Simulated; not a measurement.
Molecular dynamics on a 2×2×2 supercell (32 atoms) of Na₃P (BiF3 type), relaxed with r2SCAN. Forces come from PBEsol: a Langevin thermostat at fixed volume, 1700 K, steps of 2 fs. Spin polarisation is off, nuclei are classical, and the run is far too short for thermal averages. The structure comes from a prototype and may be hypothetical.

```yaml
crystal:
  lattice:
    - [0.0, 6.9162438618, 6.9162438618]
    - [6.9162438618, 0.0, 6.9162438618]
    - [6.9162438618, 6.9162438618, 0.0]
  atoms:
    - { symbol: Na, position: [0.125, 0.125, 0.125] }
    - { symbol: Na, position: [0.375, 0.375, 0.375] }
    - { symbol: Na, position: [0.25, 0.25, 0.25] }
    - { symbol: P, position: [0.0, 0.0, 0.0] }
    - { symbol: Na, position: [0.125, 0.125, 0.625] }
    - { symbol: Na, position: [0.375, 0.375, 0.875] }
    - { symbol: Na, position: [0.25, 0.25, 0.75] }
    - { symbol: P, position: [0.0, 0.0, 0.5] }
    - { symbol: Na, position: [0.125, 0.625, 0.125] }
    - { symbol: Na, position: [0.375, 0.875, 0.375] }
    - { symbol: Na, position: [0.25, 0.75, 0.25] }
    - { symbol: P, position: [0.0, 0.5, 0.0] }
    - { symbol: Na, position: [0.125, 0.625, 0.625] }
    - { symbol: Na, position: [0.375, 0.875, 0.875] }
    - { symbol: Na, position: [0.25, 0.75, 0.75] }
    - { symbol: P, position: [0.0, 0.5, 0.5] }
    - { symbol: Na, position: [0.625, 0.125, 0.125] }
    - { symbol: Na, position: [0.875, 0.375, 0.375] }
    - { symbol: Na, position: [0.75, 0.25, 0.25] }
    - { symbol: P, position: [0.5, 0.0, 0.0] }
    - { symbol: Na, position: [0.625, 0.125, 0.625] }
    - { symbol: Na, position: [0.875, 0.375, 0.875] }
    - { symbol: Na, position: [0.75, 0.25, 0.75] }
    - { symbol: P, position: [0.5, 0.0, 0.5] }
    - { symbol: Na, position: [0.625, 0.625, 0.125] }
    - { symbol: Na, position: [0.875, 0.875, 0.375] }
    - { symbol: Na, position: [0.75, 0.75, 0.25] }
    - { symbol: P, position: [0.5, 0.5, 0.0] }
    - { symbol: Na, position: [0.625, 0.625, 0.625] }
    - { symbol: Na, position: [0.875, 0.875, 0.875] }
    - { symbol: Na, position: [0.75, 0.75, 0.75] }
    - { symbol: P, position: [0.5, 0.5, 0.5] }
kpoints:
  mp_grid: { grid: [2, 2, 2] }
hamiltonian:
  xc: pbesol
scf:
  occupations: { method: fermi_dirac, width: 0.146 }
md:
  ensemble: nvt_langevin
  temperature: 1700
  timestep: 2.0
  n_steps: 20
  initial_velocities: maxwell_boltzmann
  seed: 5936
```

Run as `dft run input.yaml --threads 4 --pin off --max-ram 3686MiB --backend cpu --events-out ev --progress --plain --runs-dir out`. Wall time 6.6 min on 4 threads of Intel(R) Xeon(R) Processor @ 2.50GHz (Skylake/Cascade Lake), with other jobs on the host; peak host memory 2.9 GiB.

```
step  t (fs)  T (K)  free energy F from step 0 (meV/atom)  kinetic energy (meV/atom)  largest force (eV/Å)
   0       0   1647                                   0.0                      212.9                  0.00
   1       2   1449                                   0.8                      187.3                  0.11
   2       4   1398                                   3.0                      180.7                  0.22
   3       6   1484                                   6.6                      191.9                  0.33
   4       8   1362                                  11.6                      176.1                  0.45
   5      10   1295                                  17.6                      167.4                  0.57
   6      12   1295                                  24.9                      167.4                  0.69
   7      14   1324                                  33.6                      171.1                  0.82
   8      16   1256                                  43.5                      162.4                  0.96
   9      18   1280                                  54.7                      165.4                  1.11
  10      20   1196                                  67.1                      154.6                  1.26
  11      22   1129                                  80.2                      145.9                  1.43
  12      24   1015                                  93.5                      131.2                  1.57
  13      26    992                                 106.8                      128.2                  1.78
  14      28    906                                 119.4                      117.0                  1.99
  15      30    834                                 130.8                      107.8                  2.15
  16      32    782                                 141.2                      101.1                  2.29
  17      34    768                                 149.9                       99.3                  2.39
  18      36    790                                 156.3                      102.1                  2.46
  19      38    714                                 160.6                       92.3                  2.43
  20      40    762                                 163.2                       98.5                  2.40
```

The temperature starts at 1647 K, is lowest at step 19 (714 K, 38 fs) and ends at 762 K. The thermostat hasn't had time to restore it. The atoms start on their lattice sites with kinetic energy alone, so much of it first passes into potential energy. By the last step the atoms have moved 0.36 Å in the root mean square, the drift of the whole cell taken out, 0.57 Å at most.

Positions (Å) and forces (eV/Å) at step 20:
```
Na   1.716   1.626   1.717    -0.131   0.097  -0.958
Na   5.523   5.143   5.042    -1.317   0.220   0.185
Na   3.266   3.188   3.311     0.208   0.732   0.542
P    0.407   0.068  -0.288    -1.215   0.412   0.296
Na   5.091   5.445   1.817    -0.212   0.052  -0.249
Na   8.603   8.881   4.847     0.764  -1.085   1.999
Na   6.825   6.988   3.518     0.473  -0.082  -0.147
P    3.478   3.291  -0.262     0.188   0.812   0.610
Na   5.394   1.719   5.356    -0.589  -0.063  -0.323
Na   8.702   5.037   8.474    -0.101   0.167   0.200
Na   6.746   3.391   6.694     0.654   0.164   0.220
P    2.980   0.074   3.462     1.847  -0.090  -0.358
Na   8.735   5.377   5.103    -0.955  -0.727   0.238
Na  12.353   8.968   8.840    -1.152  -0.310  -0.554
Na  10.235   6.764   6.456     0.200   0.593   0.462
P    6.843   3.768   3.413     0.645  -0.996  -0.895
Na   1.471   4.999   5.340     1.192   0.013  -0.835
Na   5.059   9.029   8.837     0.095  -0.561  -0.510
Na   3.619   6.629   6.859    -0.537   0.456  -0.540
P    0.210   3.209   3.488    -0.972   1.766  -0.647
Na   5.225   8.343   5.163    -0.393   0.852   0.123
Na   8.537  12.248   8.376     0.359  -0.343   0.694
Na   6.920  10.255   7.134    -0.228  -0.334  -0.058
P    3.211   7.186   3.569     1.190  -1.267  -0.834
Na   5.468   5.600   8.255    -1.026  -1.483   1.489
Na   8.654   8.767  11.731    -0.448   0.235   1.083
Na   6.711   6.969  10.394     0.418  -0.114   0.001
P    3.828   3.624   6.683    -0.662  -0.205   0.358
Na   8.567   8.452   8.774     0.221   0.358  -0.714
Na  12.485  12.104  12.163    -0.548  -0.457   0.011
Na  10.256  10.626  10.716     0.461  -0.034  -0.680
P    6.833   6.811   6.722     1.570   1.221  -0.209
```
